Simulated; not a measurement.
# Structures of LiBiO: which is lowest?

Plane-wave DFT with scalar-relativistic PAW potentials, cutoff 420 eV, Γ-centred meshes chosen by cell and gap, Gaussian smearing with energies taken to zero width. Every cell was relaxed (cell and atoms) in a run of its own, within the symmetry of its start. Functional: PBE.

Relaxed structures (starts from databases or built by putting these elements on another compound's sites):
A. P4/nmm, 6 atoms in the computed cell, a = 4.300 Å, c = 6.143 Å; sites (symmetry × multiplicity) Li 4mm × 2, Bi -4m2 × 2, O 4mm × 2; start: built
B. P6_3/mmc, 6 atoms in the computed cell, a = 4.779 Å, c = 5.112 Å; sites (symmetry × multiplicity) Li -3m. × 2, Bi -6m2 × 2, O -6m2 × 2; start: built

Question: Rank them by energy. Could pressure change the order?

Answer:
| structure | group | E − E(lowest) (meV/atom) | V (Å³/atom) | gap on mesh (eV) |
| --- | --- | --- | --- | --- |
| A | P4/nmm | 0.0 | 18.93 | 0.00 |
| B | P6_3/mmc | 186 | 16.85 | 0.00 |

A is lowest, 186 meV/atom under B. B is denser by 2.08 Å³/atom, so pressure favours it: ΔE/ΔV, with ΔE in eV and 1 eV/Å³ = 160.2 GPa, gives about 14 GPa for equal enthalpy if both cells were rigid, a rough figure since the two compress differently. Other structures may lie lower than all of these, and vibrations aren't counted.

Spin-orbit coupling is left out, which matters for the bands of heavy elements. For Tl, Pb and Bi spin-orbit coupling shifts energies too.

Run times: two timed runs behind this (PBE cell relaxation; inputs of 6 atoms) needed 2.2 min of wall time each, on one thread of Intel Xeon Platinum 8259CL (Skylake/Cascade Lake). Launch command: `dft run input.yaml --threads 1 --pin off --max-ram 2560MiB --backend cpu --events-out ev --progress --plain --runs-dir out`. The hosts were shared with other jobs. The program was a development build.
